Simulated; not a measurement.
**RbLaS2 (NaFeO2 type): zero-pressure volume and bulk modulus with RPBE**

One table from this session's results is given with a row withheld; the runs are named, their logs left out.

Method: DFT RPBE, scalar-relativistic, plane waves, PAW.

2 further runs of the same task are left out: 1 that didn't finish, 1 set aside as unsound or not needed.

## Starting point

Symmetry: R-3m, No. 166, trigonal system. Conventional cell: a = 4.304 Å, b = 4.304 Å, c = 22.846 Å, α = 90.00°, β = 90.00°, γ = 120.00°. Rb (site symmetry -3m) is surrounded by 6 S at 3.38 Å. La (site symmetry -3m) is surrounded by 6 S at 2.91 Å. S (site symmetry 3m) is surrounded by 3 La at 2.91 Å and 3 Rb at 3.38 Å.

Coordinates:

```
Rb La S
1.0
     2.15194    1.24242    7.61537
    -2.15194    1.24242    7.61537
     0.00000   -2.48485    7.61537
Rb La S
1 1 2
Direct
  0.50000 0.50000 0.50000
  0.00000 0.00000 0.00000
  0.26690 0.26690 0.26690
  0.73310 0.73310 0.73310
```

An earlier run on this cell at PBE gave 0.76 GPa at 30.541 Å³/atom (6×6×6 mesh), mesh gap 2.65 eV.

Set-up of the first run:

The input, input.yaml:

```yaml
crystal:
  lattice:
    - [2.1519397108, 1.2424229713, 7.6153698385]
    - [-2.1519397108, 1.2424229713, 7.6153698385]
    - [0.0, -2.4848459425, 7.6153698385]
  atoms:
    - { symbol: Rb, position: [0.5, 0.5, 0.5] }
    - { symbol: La, position: [0.0, 0.0, 0.0] }
    - { symbol: S, position: [0.266903275, 0.266903275, 0.266903275] }
    - { symbol: S, position: [0.733096725, 0.733096725, 0.733096725] }
basis:
  ecutwfc: 420
  ecutrho_ratio: 4
kpoints:
  mp_grid: { grid: [6, 6, 6] }
hamiltonian:
  xc: rpbe
scf:
  occupations: { method: gaussian, width: 0.05 }
output:
  forces: true
  stress: true
  eigenvalues: true
relax:
  f_tol: 0.02
  max_steps: 40
  cell: { stress_tol: 0.2, fix: [volume] }
```

Run with:

```bash
> dft run input.yaml --threads 4 --pin off --max-ram 6144MiB --backend cpu --events-out ev --progress --plain --runs-dir out
```

Among the steps run: At the given cell; Stepping to 31.021 Å³/atom; Stepping to 32.525 Å³/atom; Stepping to 32.521 Å³/atom; Volume × 0.98 of the new zero; Volume × 1.02 of the new zero; Volume × 0.96 of the new zero; Volume × 1.04 of the new zero.

One of the session's tables, all rows but one given; the rest of the session is left out.

It belongs to the step «Energy and pressure against volume». 

| volume (Å³/atom) | energy (meV/atom) | pressure (GPa) |
| --- | --- | --- |
| 31.220 | 5.72 | 1.46 |
| 31.870 | 1.39 | 0.69 |
| 32.521 | 0.00 | 0.00 |
| 33.171 | ? | ? |
| 33.821 | 4.82 | -1.16 |

Estimate the missing values for volume (Å³/atom) = 33.171.

Worked estimate for «energy (meV/atom)». A straight line through the neighbours (32.521, 0.00) and (33.821, 4.82) gives 0.00 + (4.82 − 0.00) × (33.171 − 32.521) / (33.821 − 32.521) = 2.41; a parabola fitted to 3 rows on both sides gives 1.14.

**Answer.** energy (meV/atom): 1.23; pressure (GPa): -0.61. In «energy (meV/atom)» the line misses by +1.18 and the parabola by -0.09.

Wall-clock times with 4 atoms in the input, where recorded: RPBE fixed-volume relaxation (8 runs), 4.1 to 7.9 s each; PBE fixed-volume relaxation, 8.3 s. They ran on 4 threads of Arm Neoverse V1. This isn't a like-for-like benchmark. The hosts were shared, so the times are rough. The program was a development build.
